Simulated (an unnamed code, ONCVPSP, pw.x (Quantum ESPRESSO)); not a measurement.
**Equation-of-state test of one ONCV potential (calcium)**

| Property | Result |
| --- | --- |
| Element | calcium (Ca) |
| Generator | ONCVPSP 4.0.1 |
| Type | optimised norm-conserving Vanderbilt (ONCV) |
| Functional | PBE |
| Relativity | scalar-relativistic |
| Frozen core | [Ne] |
| Valence charge | 10 |
| Reference configuration | 3s2 3p6 3d0.5 4s1.5 |
| Partial waves | 3s+4s: rc 2.20 bohr, ncon 5, nbas 10, qcut 5.1 1/bohr, 2 projectors; 3p: rc 2.00 bohr, ncon 5, nbas 9, qcut 6.8 1/bohr, 2 projectors, debl 2.5 Ha; 3d: rc 2.00 bohr, ncon 4, nbas 8, qcut 7.8 1/bohr, 2 projectors, debl 2.1 Ha |
| Local potential | polynomial inside 1.85 bohr (lpopt 5, dvloc0 4 Ha) |
| Core correction | none |

Atomic tests: cutoffs needed: 21 Ha and 25 Ha (the cutoffs (Ha) at which the residual kinetic energy of the hardest occupied pseudo-wave falls to 1 and 0.1 mHa per electron); ghost test: no bound ghost flagged; no localised positive-energy state flagged; configuration tests: 1 of 4 tests not solved or not reliable.

Crystal test: fcc Ca in pw.x 7.5, no spin, 10³ k-points, Fermi–Dirac smearing 0.01 Ry, cutoffs 60/240 Ry. The reference is all-electron LAPW (unnamed code) with the same functional, mesh and smearing; V0 and B0 come from Birch–Murnaghan fits to the pressures at five volumes. Errors are pseudo minus all-electron; Δ is the rms difference of the E(V) curves that follow from these fits, minima aligned, over ±6 % about the mean V0. Mesh and smearing are coarse, so the numbers serve the comparison and aren't converged zero-temperature values; the lattice is a test structure that the element need not adopt.

All-electron: a0 = 5.529 Å (V0 = 42.26 Å³/atom), B0 = 17.4 GPa.

Task: How far does the potential miss the all-electron equation of state?

Result: mean pressure error (GPa): +0.01; a0 (Å): 5.530; a0 error (%): +0.02; B0 error (%): -0.1; Δ (meV/atom): 0.1. Atomic configuration tests: 1 of 4 tests not solved or not reliable.

| V (Å³/atom) | P all-electron (GPa) | P pseudo (GPa) |
| --- | --- | --- |
| 40.158 | 0.97 | 0.98 |
| 41.215 | 0.45 | 0.47 |
| 42.272 | -0.01 | 0.01 |
| 43.329 | -0.42 | -0.41 |
| 44.386 | -0.79 | -0.78 |

Task: At the middle volume, how do free energy and pressure move when the wave cutoff is lowered (ecutrho kept at four times it)?

Result:

```tsv
cutoff (Ry)	shift of F (meV/atom)	shift of P (GPa)
27	+421.6	-7.79
36	+31.4	-0.79
48	+0.7	-0.03
```

Input at the middle volume:

```
&control
  calculation='scf', prefix='x', pseudo_dir='./', outdir='./tmp', tstress=.true., disk_io='none'
/
&system
  ibrav=0, nat=1, ntyp=1, ecutwfc=60, ecutrho=240, nbnd=12,
  occupations='smearing', smearing='fd', degauss=0.01
/
&electrons
  conv_thr=1e-09, mixing_beta=0.4, electron_maxstep=70
/
ATOMIC_SPECIES
Ca 1.0 Ca.UPF
CELL_PARAMETERS angstrom
  0.00000000 2.76486714 2.76486714
  2.76486714 0.00000000 2.76486714
  2.76486714 2.76486714 0.00000000
ATOMIC_POSITIONS crystal
Ca 0.0000 0.0000 0.0000
K_POINTS automatic
10 10 10 0 0 0
```

```bash
pw.x < Ca.scf.in > Ca.scf.out
```

Lines of the output:

```
Message from routine setup:
     using ibrav=0 with symmetry is DISCOURAGED, use correct ibrav instead
     lattice parameter (alat)  =       7.3890  a.u.
     unit-cell volume          =     285.2656 (a.u.)^3
     number of electrons       =        10.00
     number of Kohn-Sham states=           12
     kinetic-energy cutoff     =      60.0000  Ry
     charge density cutoff     =     240.0000  Ry
     scf convergence threshold =      1.0E-09
     Exchange-correlation= PBE
     number of k points=    47  Fermi-Dirac smearing, width (Ry)=  0.0100
     iteration #  1     ecut=    60.00 Ry     beta= 0.40
     total energy              =     -74.11854808 Ry
     estimated scf accuracy    <       0.01464868 Ry
     iteration #  2     ecut=    60.00 Ry     beta= 0.40
     total energy              =     -74.11819731 Ry
     estimated scf accuracy    <       0.00299121 Ry
     iteration #  3     ecut=    60.00 Ry     beta= 0.40
     total energy              =     -74.11851284 Ry
     estimated scf accuracy    <       0.00020095 Ry
     iteration #  4     ecut=    60.00 Ry     beta= 0.40
     total energy              =     -74.11852779 Ry
     estimated scf accuracy    <       0.00000851 Ry
     iteration #  5     ecut=    60.00 Ry     beta= 0.40
     total energy              =     -74.11853013 Ry
     estimated scf accuracy    <       0.00000218 Ry
     iteration #  6     ecut=    60.00 Ry     beta= 0.40
     total energy              =     -74.11853050 Ry
     estimated scf accuracy    <       0.00000002 Ry
     iteration #  7     ecut=    60.00 Ry     beta= 0.40
     total energy              =     -74.11853050 Ry
     estimated scf accuracy    <          3.2E-09 Ry
     iteration #  8     ecut=    60.00 Ry     beta= 0.40
     the Fermi energy is     4.9614 ev
!    total energy              =     -74.11853050 Ry
     estimated scf accuracy    <          2.4E-10 Ry
     smearing contrib. (-TS)   =      -0.00533683 Ry
     The total energy is F=E-TS. E is the sum of the following terms:
     one-electron contribution =     -40.48700016 Ry
     hartree contribution      =      20.41684102 Ry
     xc contribution           =     -10.16742673 Ry
     ewald contribution        =     -43.87560781 Ry
     convergence has been achieved in   8 iterations
          total   stress  (Ry/bohr**3)                   (kbar)     P=        0.06
     Message from routine punch:
     Nothing written, as per user request (disk_io='none')
```

The run at the middle volume (47 k-points, 8 iterations) took about 14 s on one core of a shared host (Intel(R) Xeon(R) Platinum 8488C, 96 threads, 744 GiB, load 48).
